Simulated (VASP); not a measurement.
# A slab model of the (0 0 1) face of YSi2Ru2, part 3 of 4

How does the (0 0 1) face of YSi2Ru2 behave as a surface? The start is a cell from a database of measured crystal structures.

VASP 6.6.1; PBE, spin-polarised, with small moments to start from; plane waves and PAW (Si, Y_sv, Ru).

So far. Step 2 (Surface relaxation): The run ended after 26 ionic steps, 0.096 eV below its first step, once the forces on the free atoms met EDIFFG = -0.03.

The database entry behind the starting cell has ideal inner coordinates that were not refined, so it need not match the best structure at ambient conditions.

**3. Potential and states of the slab (continued)**

OUTCAR, selected parts (step 3):

```text
 Subroutine GETGRP returns: Found  8 space group operations
 (whereof  8 operations were pure point group operations)

The static configuration has the point symmetry C_4v.

 Found      6 irreducible k-points:

   k-points           NKPTS =      6   k-points in BZ     NKDIM =      6   number of bands    NBANDS=     84

   NELECT =      89.0000    total number of electrons

 dipolmoment           0.000000      0.000000     -0.021972 electrons x Angstroem

 E-fermi :   1.3434

 spin component 1
 k-point     1 :       0.0000    0.0000    0.0000
  band No.  band energies     occupation
    ...
     35       0.6607      1.00000
     36       0.9916      1.00000
     37       1.2510      0.90443
     38       1.2510      0.90443
     39       1.2899      0.77542
     40       1.4495      0.06686
     41       1.5641      0.00090
     42       1.6139      0.00007
     43       1.6139      0.00007
     44       1.9299      0.00000
    ...

 k-point     2 :       0.2000    0.0000    0.0000
  band No.  band energies     occupation
    ...
     39       0.8184      1.00000
     40       0.8731      1.00000
     41       0.9834      1.00000
     42       1.0807      0.99990
     43       1.1883      0.98587
     44       1.5545      0.00142
     45       1.7095      0.00000
     46       1.8920      0.00000
     47       1.9832      0.00000
     48       2.8122      0.00000
    ...

 k-point     3 :       0.4000    0.0000    0.0000
  band No.  band energies     occupation
    ...
     41       0.2797      1.00000
     42       0.5875      1.00000
     43       0.8353      1.00000
     44       1.0524      0.99998
     45       1.3124      0.66959
     46       1.8464      0.00000
     47       2.3509      0.00000
     48       2.3761      0.00000
     49       3.0505      0.00000
     50       3.1863      0.00000
    ...

 k-point     4 :       0.2000    0.2000    0.0000
  band No.  band energies     occupation
    ...
     40       0.6526      1.00000
     41       0.8142      1.00000
     42       0.8871      1.00000
     43       1.1190      0.99925
     44       1.2678      0.85765
     45       1.5325      0.00375
     46       2.0319      0.00000
     47       2.1649      0.00000
     48       2.5574      0.00000
     49       3.1121      0.00000
    ...

  Total       -3.8952955     -3.8952955     -1.7894327      0.0000000      0.0000000      0.0000000
  in kB      -13.4234878    -13.4234878     -6.1665229      0.0000000      0.0000000      0.0000000
  external PRESSURE =     -11.0044995 kB  Pullay stress =       0.0000000 kB

 POSITION                                       TOTAL-FORCE (eV/Angst)
 -----------------------------------------------------------------------------------
      0.00000      0.00000      7.50000         0.000000     -0.000000      0.389139
      0.00000      0.00000      9.88427        -0.000000     -0.000000      0.172571
      2.07785      2.07785     12.26855        -0.000000      0.000000     -0.566891
      2.07785      2.07785     14.74522        -0.000000     -0.000000     -0.009434
      0.00000      0.00000     17.01734        -0.000000     -0.000000     -0.027524
      0.00000      0.00000     19.36019        -0.000000     -0.000000      0.022890
      2.07785      2.07785      8.69214        -0.000000     -0.000000     -0.403864
      0.00000      0.00000     13.48272        -0.000000     -0.000000      0.017259
      2.07785      2.07785     18.41062        -0.000000      0.000000      0.007898
      0.00000      2.07785     11.07641        -0.000000     -0.000000      0.213389
      2.07785      0.00000     11.07641        -0.000000     -0.000000      0.213389
      2.07785      0.00000     15.87245        -0.000000      0.000000     -0.014411
      0.00000      2.07785     15.87245        -0.000000     -0.000000     -0.014411
 -----------------------------------------------------------------------------------
    total drift:                                0.000000      0.000000     -0.084886

  FREE ENERGIE OF THE ION-ELECTRON SYSTEM (eV)
  ---------------------------------------------------
  free  energy   TOTEN  =       -96.5054053211 eV

  energy  without entropy=      -96.4652172339  energy(sigma->0) =      -96.48531128

 vacuum level on the upper side and lower side of the slab         6.003         6.233

 total charge
# of ion       s       p       d       f       tot
--------------------------------------------------
    1        0.847   0.753   0.000   0.000   1.600
    2        0.750   0.931   0.000   0.000   1.681
    3        0.756   0.927   0.000   0.000   1.683
    4        0.758   0.940   0.000   0.000   1.698
    5        0.754   0.937   0.000   0.000   1.691
    6        0.832   0.798   0.000   0.000   1.631
    7        2.179   6.280   0.884   0.030   9.373
    8        2.182   6.343   0.915   0.043   9.484
    9        2.171   6.265   0.869   0.026   9.331
   10        0.571   0.713   6.887   0.000   8.170
   11        0.571   0.713   6.887   0.000   8.170
   12        0.577   0.725   6.921   0.000   8.223
   13        0.577   0.725   6.921   0.000   8.223
--------------------------------------------------
tot         13.524  27.051  30.284   0.100  70.958

 magnetization (x)
# of ion       s       p       d       f       tot
--------------------------------------------------
    1       -0.000  -0.000   0.000   0.000  -0.000
    2        0.000   0.000   0.000   0.000   0.000
    3        0.000   0.000   0.000   0.000   0.000
    4        0.000   0.000   0.000   0.000   0.000
    5       -0.000   0.000   0.000   0.000   0.000
    6        0.000   0.000   0.000   0.000   0.000
    7       -0.000  -0.000  -0.000  -0.000  -0.000
    8       -0.000   0.000  -0.000  -0.000  -0.000
    9       -0.000   0.000   0.000   0.000   0.000
   10        0.000  -0.000  -0.000   0.000  -0.000
   11        0.000  -0.000  -0.000   0.000  -0.000
   12        0.000   0.000  -0.000   0.000   0.000
   13        0.000   0.000  -0.000   0.000   0.000
--------------------------------------------------
tot         -0.000  -0.000  -0.000  -0.000  -0.000

[... 5 parts as in an earlier step ...]

[... 9 further parts left out ...]
```

With spin, VASP writes an ELF for each channel.

Numbers from this step:

```yaml
electronic_cycles: 39
fermi_energy: 1.343 eV
dos_at_the_fermi_level: 8.791 states/eV/cell
dipole_moment: 0, 0, -0.02197 e·Å
vacuum_levels: 6.003, 6.233 eV
work_functions_of_the_upper_and_lower_face: 4.660, 4.890 eV
```

The density of states has structure finer than the step of the table below, so its rows give means over 1 eV, whole bins alone (the curve runs from -12.0 to 7.89 eV). Peaks (eV: height): total -3.2: 18.3, -2.7: 16.1, -1.4: 18.6, 5.7: 15.1; Si s -8.7: 3.56, -7.2: 1.14, -6.1: 1.78, -5.6: 0.961; Si p -3.3: 1.87, -2.7: 1.63, -1.1: 1.57, 5.3: 1.56; Y s 3.7: 0.582, 6.1: 0.685, 6.7: 0.731, 7.2: 0.478; Y p 6.1: 0.998, 6.4: 0.647, 6.8: 0.806, 7.7: 2.10.

Means over bins of 0.077 eV. Table of density of states by energy, zero at the Fermi level; means over each step; 7 of 9 lines; values in states/eV/cell:

```csv
energy (eV),total,Si s,Si p,Y s,Y p,Y d,Ru s
-11,0,0,0,0,0,0,0
-10,0.685,0.231,0.00445,0.0160,0.00827,9.9e-4,0.134
-9,5.03,1.92,0.0708,0.0360,0.105,0.0569,0.298
-8,0.967,0.327,0.0280,0.00138,0.0141,0.0152,0.106
-7,1.87,0.592,0.0683,0.00605,0.0124,0.0275,0.185
-6,3.35,1.03,0.184,0.0147,0.0321,0.0624,0.215
-5,3.31,0.112,0.424,0.0726,0.0631,0.0661,0.466
-4,6.41,0.0898,0.827,0.118,0.129,0.160,0.380
-3,14.3,0.235,1.41,0.163,0.302,0.529,0.202
-2,8.71,0.0482,0.669,0.0524,0.249,0.329,0.105
-1,15.0,0.0750,1.14,0.0713,0.313,0.867,0.150
0,8.03,0.0456,0.753,0.0123,0.196,0.986,0.0724
1,5.57,0.0477,0.523,0.0169,0.141,1.06,0.0430
2,7.65,0.0457,0.386,0.0312,0.0879,1.74,0.0965
3,8.97,0.130,0.308,0.162,0.202,4.15,0.0657
4,11.6,0.419,0.479,0.297,0.294,5.40,0.177
5,9.85,0.438,0.879,0.179,0.364,2.55,0.173
6,11.8,0.354,1.17,0.322,0.527,2.74,0.306
7,9.34,0.213,0.775,0.350,0.519,0.894,0.370
```

Zero at the Fermi level. Table of planar average of the electrostatic potential by height:

```csv
height (Å),planar average of the electrostatic potential (eV)
0.0,4.77
0.5,4.89
1.0,4.89
1.5,4.89
2.0,4.89
2.5,4.89
3.0,4.89
3.5,4.89
4.0,4.89
4.5,4.88
5.0,4.86
5.5,4.76
6.0,4.38
6.5,3.04
7.0,-1.59
7.5,-7.26
8.0,-5.79
8.5,-4.04
9.0,-4.11
9.5,-6.70
10.0,-8.02
10.5,-10.7
11.0,-15.2
11.5,-12.3
12.0,-8.12
12.5,-7.45
13.0,-4.50
13.5,-4.16
14.0,-4.23
14.5,-7.23
15.0,-9.04
15.5,-13.3
16.0,-15.2
16.5,-10.6
17.0,-7.70
17.5,-4.97
18.0,-3.50
18.5,-4.63
19.0,-7.97
19.5,-7.33
20.0,-0.235
20.5,3.25
21.0,4.28
21.5,4.56
22.0,4.63
22.5,4.65
23.0,4.66
23.5,4.66
24.0,4.66
24.5,4.66
25.0,4.66
25.5,4.66
26.0,4.66
26.5,4.66
```

Density of states in the PAW spheres, an atom over height of the layer and energy from the Fermi level.

Ten even steps from '_' (0.01 states/eV) to '@' (2.49 states/eV), each cell a mean:
```
..::__::__..__..__..__
..::__::__..__::__....
....__##__..__##__::..
....__**__..__##__....
..::__@@__..__%%__::..
__..__##__..__%%__....
______==__..__==______
______**______==______
__....%%......%%....__
__....%%......%%....__
______==____..==______
______--______==______
______::______::______
______::..__..--______
______________..______
______________________
..__________________..
..____________....__..
______________________
______________________
________..__..________
______________________
```
Columns: height of the layer (Å) from 7.5 to 19.4 (not evenly spaced); rows upwards: energy from the Fermi level (eV) from -7.9 to 0.5.

Force by atom:

```csv
atom,x (eV/Å),y (eV/Å),z (eV/Å),size
Si1,0.000,0.000,0.389,0.389
Si2,0.000,0.000,0.173,0.173
Si3,0.000,0.000,-0.567,0.567
Si4,0.000,0.000,-0.009,0.009
Si5,0.000,0.000,-0.028,0.028
Si6,0.000,0.000,0.023,0.023
Y7,0.000,0.000,-0.404,0.404
Y8,0.000,0.000,0.017,0.017
Y9,0.000,0.000,0.008,0.008
Ru10,0.000,0.000,0.213,0.213
Ru11,0.000,0.000,0.213,0.213
Ru12,0.000,0.000,-0.014,0.014
Ru13,0.000,0.000,-0.014,0.014
```

ELF of up spins in the ca plane at fractional y = 0.000, with atoms of Si and Y and Ru within 0.2 Å of it. It is the smooth field of the valence electrons, not physical close to the nuclei.

Ten even steps from '0' (0.00) to '9' (0.90), each cell a mean:
```
00000000000000258999535888423553212677762123
00000000000000147999877777667653221477741123
00000000000000125799987656666543222123312222
00000000000000012467776433444311233210123321
00000000000000000134554322332000133321133310
00000000000000000123443222332000023321233300
00000000000000001356665433433200133210123320
00000000000000014688987545565432232111112322
00000000000000136899987777677643221256631223
00000000000000257999756788535653211577762123
00000000000000258998314898301453202677762023
```
Columns run along c (16.0 Å, from fractional 0.00 to 0.60 of the cell), rows up along a (4.2 Å). Atoms in or near the plane, at fractional coordinates: Si at (0.28, 0.00), Si at (0.37, 0.00), Y at (0.50, 0.00), Ru at (0.41, 0.50), Ru at (0.59, 0.50).

Valence density in the ca plane at fractional y = 0.000, with atoms of Si and Y and Ru within 0.2 Å of it. It is the smooth field of the valence electrons, not physical close to the nuclei.

Ten steps, logarithmic in the rise over the least value, from '0' (-0.1 e/Å³) to '9' (4.6 e/Å³), each cell a mean:
```
22233443455554345443358998743345533555543444
22223455554455555443346787543445555544555543
22223344444444555554434554444555554444444443
22222333333334567776443333345677654333333332
22222233333334568887543333346788754333333322
22222223333334568887543333346888754333333322
22222233333334567876543333346788754333333332
22222334443344556665433444344566654433444433
22223445544445555544345676434455555444455443
22223454455554455443357898643345544555544444
22234440355553045433358999743345411555530344
```
Columns run along c (16.0 Å, from fractional 0.18 to 0.78 of the cell), rows up along a (4.2 Å). Atoms in or near the plane, at fractional coordinates: Si at (0.28, 0.00), Si at (0.37, 0.00), Si at (0.63, 0.00), Si at (0.72, 0.00), Y at (0.50, 0.00), Ru at (0.41, 0.50), Ru at (0.59, 0.50).

Electrostatic potential energy in the ca plane at fractional y = 0.000, with atoms of Si and Y and Ru within 0.2 Å of it. With pseudopotentials it is smooth inside the atoms' cores, unlike the true potential.

Ten even steps from '0' (-72 eV) to '9' (6 eV), each cell a mean:
```
00279998776667899972004885002799999999999999
54789999877778999987457998546899999999999999
88887899988889998778889999889999999999999999
98744579999999975446899999999999999999999999
98521258999999852124899999999999999999999999
98421258999999852114799999999999999999999999
98532369999999963235899999999999999999999999
99866689988889987667899999999999999999999999
77889999887778999888778998778999999999999999
11489999876677899984126886214899999999999999
00179998766667899971003884001699999999999999
```
Columns run along c (16.0 Å, from fractional 0.36 to 0.96 of the cell; values clipped at the 3rd and 97th percentile), rows up along a (4.2 Å). Atoms in or near the plane, at fractional coordinates: Si at (0.37, 0.00), Si at (0.63, 0.00), Si at (0.72, 0.00), Y at (0.50, 0.00), Ru at (0.41, 0.50), Ru at (0.59, 0.50).

The map of layer states is cut here 0.5 eV above the Fermi level, so it leaves out the states above that.

The vacuum level lies 4.66 eV above the Fermi level at the upper face; the two faces differ by 0.23 eV, the step that the slab's dipole of -0.022 e·Å makes.

VASP counts the dipole in electrons times Å, so a positive number points the physical dipole along −c.

The program found no field-free point at its default tolerance, but its printed level agrees with the flat part of the planar average.

On this mesh the fine structure of the density of states is sampling noise, and high empty states may be cut by the number of bands.

**4. Tunnelling image, filled states within 0.5 eV**

A partial density over this window, at constant height above the top atom, is the Tersoff-Hamann picture of a tunnelling image.

The input, INCAR:

```
SYSTEM = Y3Si6Ru4
PREC = Normal
ENCUT = 300
EDIFF = 1E-05
NELM = 120
ISMEAR = 0
SIGMA = 0.1
LREAL = Auto
ALGO = Fast
GGA = PE
NBANDS = 84
ISPIN = 2
MAGMOM = 0.6 0.6 0.6 0.6 0.6 0.6 0.6 0.6 0.6 0.6 0.6 0.6 0.6
LMAXMIX = 4
LWAVE = .FALSE.
LCHARG = .FALSE.
ISTART = 1
LPARD = .TRUE.
NBMOD = -3
EINT = -0.5 0
LSEPB = .FALSE.
LSEPK = .FALSE.
```

The input, POSCAR:

```
Y3Si6Ru4
1.0
    4.1557000000      0.0000000000      0.0000000000
    0.0000000000      4.1557000000      0.0000000000
    0.0000000000      0.0000000000     26.9213750000
Si Y Ru
6 3 4
Direct
    0.0000000000      0.0000000000      0.2785890400
    0.0000000000      0.0000000000      0.3671534200
    0.5000000000      0.5000000000      0.4557178100
    0.5000000000      0.5000000000      0.5477142939
    0.0000000000      0.0000000000      0.6321124852
    0.0000000000      0.0000000000      0.7191383262
    0.5000000000      0.5000000000      0.3228712300
    0.0000000000      0.0000000000      0.5008182979
    0.5000000000      0.5000000000      0.6838664346
    0.0000000000      0.5000000000      0.4114356200
    0.5000000000      0.0000000000      0.4114356200
    0.5000000000      0.0000000000      0.5895854735
    0.0000000000      0.5000000000      0.5895854735
```

The input, KPOINTS:

```
Automatic mesh
0
Gamma
5 5 1
0 0 0
```

Potentials, in the order of the species: Si, Y_sv and Ru (PBE family, release 64).

The WAVECAR or CHGCAR of an earlier step is read.

Run with:

```console
$ mpirun -np 4 vasp_std
```

The program printed:

```text
[banner, memory and clock lines left out]
running    4 mpi-ranks, on    1 nodes
 distrk:  each k-point on    4 cores,    1 groups
 distr:  one band on    1 cores,    4 groups

 POSCAR found type information on POSCAR SiY Ru
 POSCAR found :  3 types and      13 ions
 LDA part: xc-table for (Slater+PW92), standard interpolation
 found WAVECAR, reading the header
 POSCAR, INCAR and KPOINTS ok, starting setup
 FFT: planning ... GRIDC
 FFT: planning ... GRID_SOFT
 FFT: planning ... GRID
 reading WAVECAR
 the WAVECAR file was read successfully
Calculating partial charge density.
NDMOD =  -3
Energy range w.r.t. Fermi energy from INCAR:   -0.500   0.000
Efermi =    1.343
No KPOINTS given: use all of them.

*****************************************************
* Parameters from pardens
*****************************************************

NBMOD is set to  -3
Selected energy range (EINT)    0.8434   1.3434
Selected all k-points to calculate charge density.
k-point no.    1; bands inside the range    4
  36  37  38  39
k-point no.    2; bands inside the range    4
  40  41  42  43
k-point no.    3; bands inside the range    2
  44  45
k-point no.    4; bands inside the range    3
  42  43  44
k-point no.    5; bands inside the range    2
  44  45
k-point no.    6; bands inside the range    3
  45  46  47
Finished calculating partial charge density.
VASP will stop now.
```

Wall time 2.8 s (4 MPI ranks of Intel Xeon 6975P-C (Granite Rapids), shared host); 4.9 s of CPU time.

From OUTCAR (step 4):

```text
The static configuration has the point symmetry C_4v.

 Found      6 irreducible k-points:

   NELECT =      89.0000    total number of electrons

[... 8 parts as in an earlier step ...]
```

Local density of states in the window along a and b. Constant height, 2.5 Å above the top atom.

Values in units of 1e-4 e/Å³, 12 rows by 16 columns, each cell a mean:
```
2.8 2.7 2.6 2.3 2.0 1.7 1.4 1.2 1.2 1.3 1.5 1.8 2.2 2.5 2.7 2.8
2.6 2.6 2.4 2.2 1.9 1.6 1.3 1.2 1.2 1.2 1.4 1.7 2.0 2.3 2.5 2.6
2.3 2.2 2.1 1.9 1.6 1.4 1.2 1.1 1.0 1.1 1.3 1.5 1.8 2.0 2.2 2.2
1.8 1.8 1.7 1.5 1.3 1.2 1.0 0.9 0.9 1.0 1.1 1.3 1.4 1.6 1.7 1.8
1.4 1.4 1.3 1.2 1.1 1.0 0.9 0.8 0.8 0.8 0.9 1.0 1.2 1.3 1.4 1.4
1.2 1.2 1.2 1.1 1.0 0.9 0.8 0.7 0.7 0.8 0.8 0.9 1.0 1.1 1.2 1.2
1.3 1.3 1.2 1.1 1.0 0.9 0.8 0.8 0.8 0.8 0.9 1.0 1.1 1.2 1.2 1.3
1.6 1.5 1.4 1.3 1.2 1.0 0.9 0.8 0.8 0.9 1.0 1.1 1.3 1.4 1.5 1.5
2.0 1.9 1.8 1.6 1.4 1.2 1.1 1.0 1.0 1.0 1.2 1.3 1.6 1.7 1.9 2.0
2.4 2.3 2.2 2.0 1.7 1.4 1.2 1.1 1.1 1.2 1.3 1.6 1.9 2.1 2.3 2.4
2.7 2.6 2.5 2.2 1.9 1.6 1.4 1.2 1.2 1.3 1.5 1.8 2.1 2.4 2.6 2.7
2.8 2.8 2.6 2.3 2.0 1.7 1.4 1.3 1.2 1.3 1.6 1.9 2.2 2.5 2.7 2.8
```
Columns: along a (fractional) from 0 to 0.972; rows upwards: along b (fractional) from 0 to 0.972.

Partial charge density in the ca plane at fractional y = 0.000, with atoms of Si and Y and Ru within 0.2 Å of it. It is the smooth field of the valence electrons, not physical close to the nuclei.

Ten steps, logarithmic in the rise over the least value, from '0' (-0.01 Å⁻³) to '9' (0.33 Å⁻³), each cell a mean:
```
33333333334565455554334443334455443333443444
33333333334566666554445544444445444444444444
33333333334456665544456666544444444566654444
33333333333445555444457888654444445788864444
33333333333344444444458998754444445789875444
33333333333344444444458999654444445789875444
33333333333444554444458998754444445788875444
33333333333455555544456787654444445677764444
33333333334556665544445555544444444455554444
33333333334566565554444444444455444444444444
33333333344554045554334433333455433333333344
```
Columns run along c (16.0 Å, from fractional 0.09 to 0.69 of the cell), rows up along a (4.2 Å). Atoms in or near the plane, at fractional coordinates: Si at (0.28, 0.00), Si at (0.37, 0.00), Si at (0.63, 0.00), Y at (0.50, 0.00), Ru at (0.41, 0.50), Ru at (0.59, 0.50).

Shared out to the nearest atoms, the partial charge density (by size) has 50 % on Ru; its largest share on one atom is 14 % (Ru10), and it takes 8 of the 13 atoms to pass 80 %.

Between its 5th and 95th percentile the partial density varies by a factor of 3.3, which sets the contrast of the image.

(Continued in part 4 of 4.)

[Lines on the potential files, build, host, timing and source positions are cut from VASP's logs without a mark.]

[Logs are printed without paths, hosts, clocks, repeated set-up lines and the standing remarks that a program may print on its own settings, such as how far it seeks lower states.]

[Hosts, paths, dates, database ids (printed as entryN), source tags and the programs' standing remarks are cut or masked in the printed files.]

[In band tables of VASP the shares of atoms and orbitals are scaled to a sum of 1 inside the atoms' spheres.]

[Runs that stopped without an error message from VASP are left out.]
